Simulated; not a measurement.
All numbers below come from an electronic-structure code, DFT PBE, scalar-relativistic, plane waves, PAW. All cells share a 420 eV cutoff and Γ-centred k meshes spaced at most about 0.3 Å⁻¹ (about 0.25 or finer for metals, 2π included). No spin polarisation.

All energies are static (0 K, no zero-point motion).

Question: Which of these relaxed structures of Ge2F3 is the lowest in energy?
1.

```xyz
5
Lattice="4.4042 0.0000 0.0000 0.0000 4.4042 0.0000 0.0000 0.0000 4.4042" Properties=species:S:1:pos:R:3 pbc="T T T"
Ge    0.0000    0.0000    0.0000
Ge    2.2021    2.2021    2.2021
F     0.0000    2.2021    2.2021
F     2.2021    0.0000    2.2021
F     2.2021    2.2021    0.0000
```

2.

```xyz
5
Lattice="3.7453 2.1623 2.1064 -3.7453 2.1623 2.1064 0.0000 -4.3247 2.1064" Properties=species:S:1:pos:R:3 pbc="T T T"
Ge    0.0000    0.0000    1.6779
Ge    0.0000    0.0000    4.6412
F     0.7120   -1.2332    3.1595
F     0.7120    1.2332    3.1595
F    -1.4240    0.0000    3.1595
```

3.

```xyz
5
Lattice="1.5981 0.9227 9.4585 -1.5981 0.9227 9.4585 0.0000 -1.8453 9.4585" Properties=species:S:1:pos:R:3 pbc="T T T"
Ge    0.0000    0.0000   11.3058
Ge    0.0000    0.0000   17.0698
F     0.0000    0.0000    0.0000
F     0.0000    0.0000    6.2870
F     0.0000    0.0000   22.0885
```

4.

```xyz
5
Lattice="0.0000 3.7467 5.2910 2.7856 0.0000 5.2910 2.7856 3.7467 0.0000" Properties=species:S:1:pos:R:3 pbc="T T T"
Ge    2.7856    5.8785    5.2910
Ge    2.7856    1.6149    5.2910
F     2.7856    3.7467    1.3326
F     2.7856    3.7467    9.2493
F     2.7856    3.7467    5.2910
```

Answer: 4. The next of these, cell 2, lies 108 meV/atom higher. Forms: cell 4 Fmmm; cell 2 R32; cell 3 tetradymite type, R-3m; cell 1 Pm-3m. Counting F atoms around Ge (those within 1.25 times the shortest such distance or 1.15 times the sum of covalent radii, 1.27 where that leaves under three; a plus sign parts nearer from farther groups; the shortest distance is added where it exceeds 1.18 times the sum of covalent radii; a slash parts the counts of unlike sites): cell 4 has Ge 3 from 2.1 Å; cell 2 has Ge 3; cell 3 has Ge 3+3 from 2.3 Å; cell 1 has Ge 6 from 2.2 Å/12 from 3.1 Å. All come from invented guesses. The lowest form computed isn't among them: it has space group P4mm (No. 99), 19.2 Å³/atom and lies 40 meV/atom below the best shown.

Weakly bound directions are ill-defined at this level, which has no dispersion term (Fmmm, R32, R-3m), and this can change margins and order among such cells. In Fmmm, R32, R-3m, Pm-3m an odd number of electrons in the primitive cell allows no gap without spin; a larger cell or a magnetic state could open one. Ge stands nearly free of neighbours here, and without spin polarisation the energy of such atoms comes out too high. A magnetic state wasn't ruled out in cells without spin, among them Fmmm, R32, R-3m, Pm-3m. Cells relaxed within their symmetry can be saddle points. Some candidate types were left out of the draw beforehand, so a known form may be missing.
